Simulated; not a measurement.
# NbPS: the cost of one run

Method: DFT PBE, scalar-relativistic, plane waves, PAW, unless a step names another level.

4 further runs of the same task are left out: 2 that didn't finish, 2 set aside as unsound or not needed. Runs told in other sessions of the task aren't counted.

**1. Starting point**

Symmetry: Immm, No. 71, orthorhombic system. The conventional cell has a = 3.462 Å, b = 4.729 Å, c = 11.995 Å, α = 90.00°, β = 90.00°, γ = 90.00°. Nb (site symmetry mm2) has 4 S at 2.60 to 2.61 Å and 4 P at 2.60 Å and 1 Nb at 2.97 Å in its first shell of neighbours. P (site symmetry m2m) is surrounded by 2 P at 2.25 to 2.48 Å and 4 Nb at 2.60 Å. S (site symmetry mm2) is surrounded by 4 Nb at 2.60 to 2.61 Å.

Coordinates:

```xyz
6
Lattice="-1.7308 2.3644 5.9976 1.7308 -2.3644 5.9976 1.7308 2.3644 -5.9976" Properties=species:S:1:pos:R:3 pbc="T T T"
Nb    1.7308    0.0000    1.4845
Nb    0.0000    2.3644    4.5131
P     0.0000    3.4894    0.0000
P     0.0000    1.2393    0.0000
S     0.0000    0.0000    3.4431
S     0.0000    0.0000    8.5521
```

It came out lowest among 37 distinct ends of the trial cells. At a tolerance of 0.05 Å it has space group Immm (No. 71).

**2. A stricter relaxation, on the response runs' mesh and smearing**

File input.yaml:

```yaml
crystal:
  lattice:
    - [-1.7307788858, 2.3643631281, 5.9976243356]
    - [1.7307788858, -2.3643631281, 5.9976243356]
    - [1.7307788858, 2.3643631281, -5.9976243356]
  atoms:
    - { symbol: Nb, position: [0.1237594777, 0.6237594777, 0.5] }
    - { symbol: Nb, position: [0.8762405223, 0.3762405223, 0.5] }
    - { symbol: P, position: [0.7379179686, 0.0, 0.7379179686] }
    - { symbol: P, position: [0.2620820314, 0.0, 0.2620820314] }
    - { symbol: S, position: [0.2870420293, 0.2870420293, 0.0] }
    - { symbol: S, position: [0.7129579707, 0.7129579707, 0.0] }
basis:
  ecutwfc: 420
kpoints:
  mp_grid: { grid: [12, 12, 12] }
hamiltonian:
  xc: pbe
scf:
  occupations: { method: gaussian, width: 0.1 }
output:
  forces: true
  stress: true
  eigenvalues: true
relax:
  adjacent_minimum: "off"
  f_tol: 0.001
  max_steps: 60
  cell: { stress_tol: 0.01 }
```

Started as:

```sh
$ dft run input.yaml --threads 3 --pin off --max-ram 7680MiB --backend cpu --events-out ev --progress --plain --runs-dir out
```

Q: Estimate wall time and peak memory on 3 threads of Intel Xeon Platinum 8259CL at 2.50GHz (Skylake/Cascade Lake), shared host.

About 62 s, with a peak of 0.94 GiB.
